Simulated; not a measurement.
# In₂O₃ — ¹¹³In nuclear quadrupole resonance

Cell: a structure deposited in the COD, ions relaxed with PBE at fixed cell.

Space group R-3c:H (No. 167); a = 5.4870, c = 14.5100 Å, γ = 120.00°.

| site | Wyckoff | site symmetry | x | y | z |
| --- | --- | --- | --- | --- | --- |
| In | 12c | 3. | 0.0000 | 0.0000 | 0.8579 |
| O | 18e | .2 | 0.9626 | 0.3333 | 0.0833 |

One atom of each set is listed; the run and its k-mesh use a cell of 10 atoms with edges of 5.78, 5.78, 5.78 Å.

The numbers come from a DFT calculation (LDA, plane waves and PAW, scalar-relativistic, 420 eV cutoff, Γ-centred 7×7×7 k-points, Fermi–Dirac smearing 0.02 eV).

¹¹³In: I = 9/2, Q = 761.0 mb (year-2017 value). Static lattice, zero field.

(1) The simulated lines lie at 3.68, 7.37, 11.1, 14.7 MHz. What are |C_Q|, η and |V_zz| at In?

## Answers

(1) For I = 9/2 and η = 0 the lines are |C_Q|/24 times 1, 2, 3 and 4; η shifts the lowest up most. Here |C_Q| = 88.4 MHz, η = 0.00 and |V_zz| = 4.81 × 10²¹ V/m². The calculation gives V_zz positive; the lines don't show the sign. The site has 6 O at 2.12–2.26 Å.

An axis of threefold or higher order runs through In, so V_zz lies along it and η is zero.

Without spin–orbit coupling (the program notes it for In) the gradients can shift by some per cent, and by up to a factor of two, as the program warns.

Hardware: 4 threads of Arm Neoverse V2 (aarch64; 8 cores open to the job, memory cap 8.0 GiB, no GPU), a shared host with a load of 0.7 a core. Wall time 6.6 s, CPU time 24 s, peak memory 0.65 GiB.
